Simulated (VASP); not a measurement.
A run of VASP 6.6.1 is set up as follows.

File INCAR:

```
  PREC = Accurate
  ENCUT = 520
  EDIFF = 1E-6
  ISMEAR = -1
  SIGMA = 0.02
  LREAL = False
  LASPH = True
  NELM = 100
  ALGO = Normal
  ISIF = 2
  LWAVE = False
  LCHARG = False
  GGA = PE
  NBANDS = 28
```

KPOINTS

```
Automatic mesh
0
Gamma
  6 6 6
```

Contents of POSCAR:

```
BaZrS3
1.0
    5.0317699361      0.0000000000      0.0000000000
    0.0000000000      5.0317699361      0.0000000000
    0.0000000000      0.0000000000      5.0317699361
Ba Zr S
1 1 3
Direct
    0.0000000000      0.0000000000      0.0000000000
    0.5000000000      0.5000000000      0.5000000000
    0.5000000000      0.5000000000      0.0000000000
    0.5000000000      0.0000000000      0.5000000000
    0.0000000000      0.5000000000      0.5000000000
```

Potentials or basis: VASP PAW PBE potentials, release 64 (Ba_sv, Zr_sv, S).

Launch:

```console
$ cat potpaw_PBE.64/Ba_sv/POTCAR potpaw_PBE.64/Zr_sv/POTCAR potpaw_PBE.64/S/POTCAR > POTCAR
$ mpirun -np 1 vasp_std > vasp.out
```

(1) Estimate the pressure.

(2) What does it give for the band gap on the k mesh?

## Answers

(1) 0.6 GPa.

(2) 0.49 eV, indirect (least direct gap 0.89 eV).

Caveat: spin-orbit coupling is left out, which moves the levels of the heavy elements.

Time and hardware: the PBE single point behind this (5 atoms in its input) took 70 s on one MPI rank of Intel Xeon Platinum 8375C (Ice Lake). The host was shared, so the time is rough.
